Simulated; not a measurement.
Computed with DFT PBE, scalar-relativistic, plane waves, PAW, and for the lanthanide a 4f-in-core norm-conserving potential. Cutoff 690 eV, Γ-centred meshes of about 0.25 Å⁻¹ or finer for metals and 0.3 Å⁻¹ for insulators (2π included), Gaussian smearing. No spin polarisation.

Relaxed structures of Ho2Te3, with energies over the first row. Coordination counts Te atoms around Ho (those within 1.25 times the shortest such distance or 1.15 times the sum of covalent radii, 1.27 where that leaves under three).

| # | form | sites | V (Å³/atom) | coordination | ΔE (meV/atom) |
| --- | --- | --- | --- | --- | --- |
| 1 | P-4m2 | Ho 2g; Te 2g, 1b | 31.1 | Ho 7 | 0 |
| 2 | tetradymite type, R-3m | Ho 6c; Te 3a, 6c | 36.3 | Ho 6 | 15 |

A further structure, relaxed alike:

```
Ho Te
1.0
     7.40479    0.00000    0.00000
    -3.70239    6.41274    0.00000
     0.00000    0.00000    3.92307
Ho Te
2 3
Direct
  0.33333 0.66667 0.50000
  0.66667 0.33333 0.50000
  0.00000 0.36103 0.00000
  0.63897 0.63897 0.00000
  0.36103 0.00000 0.00000
```

**Question.** Where does it fall in the ranking, and at what energy?

**Answer.** It is the highest, 93 meV/atom above row 1, with space group P-62m (No. 189) and 37.3 Å³/atom. Counting Te atoms around Ho, this cell has Ho 6 and row 1 has Ho 7. Ho has 6 Te at 3.08 Å; Te has 4 Ho at 3.08 Å.

No dispersion correction is applied, so the spacing and binding between layers, chains or molecules are poorly described (R-3m), and this can change margins and order among such cells. Spin–orbit coupling, which can matter for Te, is left out. With atoms moved at random, the further cell ended within 5 meV/atom of its own energy, in a cell of lower symmetry. Other cells relaxed within their symmetry can be saddle points.

The lanthanide is trivalent by construction, without f bands, f moments or other valences.

Wall-clock times, where recorded: PBE cell relaxation (3 runs, 5 atoms), 1.9 to 3.1 min each on one thread; PBE phonon run, 12 min on 3 threads. They ran on Intel Xeon Platinum 8375C (Ice Lake). Launch command of the longest: `dft run input.yaml --threads 3 --pin off --max-ram 8448MiB --backend cpu --events-out ev --progress --plain --runs-dir out`. The times give a sense of scale, and aren't a controlled comparison. The hosts were shared with other jobs. The program was a development build.
